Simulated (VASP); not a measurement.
# Cr (R-3m) in VASP: further runs, part 2 of 2

VASP 6.6.1.

**3. Single point, PBEsol**

This run uses another cell than the first one, of 11.14 Å³/atom, 0.974 times its volume.

Contents of INCAR:

```
  ALGO = Fast
  EDIFF = 1E-6
  ENCUT = 520
  GGA = PS
  ISIF = 2
  ISMEAR = 0
  LASPH = True
  LCHARG = False
  LREAL = False
  LWAVE = False
  NBANDS = 25
  NELM = 100
  PREC = Accurate
  SIGMA = 0.1
```

Contents of KPOINTS:

```
k-points
0
Gamma
  6 6 4
```

Contents of POSCAR:

```
Cr
1.0
    3.9352985360      0.0000000000      0.0000000000
   -1.9676492680      3.4080685037      0.0000000000
    0.0000000000      0.0000000000      2.4918480106
Cr
3
Direct
    0.3333333530      0.0000000000      0.3333333333
    0.0000000000      0.3333333530      0.6666666667
    0.6666666470      0.6666666470      0.0000000000
```

Potentials or basis: VASP PAW PBE potentials, release 64 (Cr_pv).

Launch:

```sh
$ cat potpaw_PBE.64/Cr_pv/POTCAR > POTCAR
$ mpirun -np 1 vasp_std > vasp.out
```

OUTCAR:

```text
EDIFF = 1E-6
   ENCUT = 520
   GGA = PS
   ISIF = 2
   ISMEAR = 0
   LASPH = True
   LREAL = False
   NELM = 100
   PREC = Accurate

 ion  position               nearest neighbor table
   1  0.333  0.000  0.333-   3 2.42   3 2.42   2 2.42   2 2.42   3 2.42   2 2.42   2 2.81   2 2.81
                             3 2.81   3 2.81   2 2.81   3 2.81
   2  0.000  0.333  0.667-   3 2.42   3 2.42   1 2.42   1 2.42   3 2.42   1 2.42   1 2.81   1 2.81
                             3 2.81   3 2.81   1 2.81   3 2.81
   3  0.667  0.667  0.000-   1 2.42   2 2.42   2 2.42   1 2.42   1 2.42   2 2.42   2 2.81   2 2.81
                             1 2.81   1 2.81   1 2.81   2 2.81

  LATTYP: Found a hexagonal cell.
 ALAT       =     3.9352985360
 C/A-ratio  =     0.6332043142

  Lattice vectors:

 A1 = (   3.9352985360,   0.0000000000,   0.0000000000)
 A2 = (  -1.9676492680,   3.4080685037,   0.0000000000)
 A3 = (   0.0000000000,   0.0000000000,   2.4918480106)

Analysis of symmetry for initial positions (statically):
=====================================================================
 Subroutine PRICEL returns following result:

  LATTYP: Found a trigonal (rhomboedric) cell.
[... 191 lines left out ...]
  energy without entropy =      -30.65183439  energy(sigma->0) =      -30.65701358

 E-fermi :  11.3942     XC(G=0): -14.0427

 val. band max:       11.3451925855   @ k =   0.3333  -0.0000   0.5000
 cond. band min:      11.4512921935   @ k =   0.3333  -0.0000   0.5000
 fundamental gap:      0.1060996080
 Fermi energy:        11.3942188284

 k-point     1 :       0.0000    0.0000    0.0000
  band No.  band energies     occupation
      1     -31.8636      2.00000
      2     -31.8636      2.00000
      3     -31.8636      2.00000
      4     -31.8636      2.00000
      5     -31.3317      2.00000
      6     -31.3317      2.00000
[... 661 lines left out ...]
     24      14.1994      0.00000
     25      16.4192      0.00000

------------------------ aborting loop because EDIFF is reached ----------------------------------------

  FORCE on cell =-STRESS in cart. coord.  units (eV):
  Direction    XX          YY          ZZ          XY          YZ          ZX
  --------------------------------------------------------------------------------------
  -------------------------------------------------------------------------------------
  Total       -0.1218457     -0.1218457     -0.1416337      0.0000000      0.0000000     -0.0000000
  in kB       -5.8413517     -5.8413517     -6.7899984      0.0000000      0.0000000     -0.0000000
  external PRESSURE =      -6.1575673 kB  Pullay stress =       0.0000000 kB

 VOLUME and BASIS-vectors are now :
 -----------------------------------------------------------------------------
  energy-cutoff  :      520.00
  volume of cell :       33.42
      direct lattice vectors                 reciprocal lattice vectors
     3.935298536  0.000000000  0.000000000     0.254110328  0.146710666  0.000000000
    -1.967649268  3.408068504  0.000000000     0.000000000  0.293421332  0.000000000
     0.000000000  0.000000000  2.491848011     0.000000000  0.000000000  0.401308585

 POSITION                                       TOTAL-FORCE (eV/Angst)
 -----------------------------------------------------------------------------------
      1.31177      0.00000      0.83062         0.000000     -0.000000     -0.000000
     -0.65588      1.13602      1.66123        -0.000000     -0.000000      0.000000
      1.31177      2.27205      0.00000         0.000000      0.000000     -0.000000
 -----------------------------------------------------------------------------------
    total drift:                               -0.000011      0.000018     -0.000000

  FREE ENERGIE OF THE ION-ELECTRON SYSTEM (eV)
  ---------------------------------------------------
  free  energy   TOTEN  =       -30.6621927667 eV

  energy  without entropy=      -30.6518343872  energy(sigma->0) =      -30.65701358
```

stdout:

```text
POSCAR found type information on POSCAR Cr
 POSCAR found :  1 types and       3 ions
 scaLAPACK will be used
 -----------------------------------------------------------------------------
|                                                                             |
|                                                                             |
|     You enforced a specific xc type in the INCAR file but a different       |
|     I HOPE YOU KNOW WHAT YOU ARE DOING!                                     |
|                                                                             |
 -----------------------------------------------------------------------------

 LDA part: xc-table for (Slater+PW92), standard interpolation
 POSCAR, INCAR and KPOINTS ok, starting setup
 FFT: planning ... GRIDC
 FFT: planning ... GRID_SOFT
 FFT: planning ... GRID
 WAVECAR not read
 entering main loop
```

Run time: 13 s. Hardware: 1 thread of Intel Xeon 6975P-C (Granite Rapids), shared host; peak memory 0.14 GiB.

What came out:

```
Free energy            : -30.6622 eV
Pressure               : -0.6 GPa
Band gap on the k mesh : none (metal or under the smearing width)
```

Caveat: the k mesh is coarse (spacing up to 0.63 Å⁻¹), so the values aren't converged; the PAW data sets were made with another functional, which shifts forces and pressure a little; the run has no spin polarisation. Spin polarisation is off, so any magnetic state and its effect on volume and gap are missing.
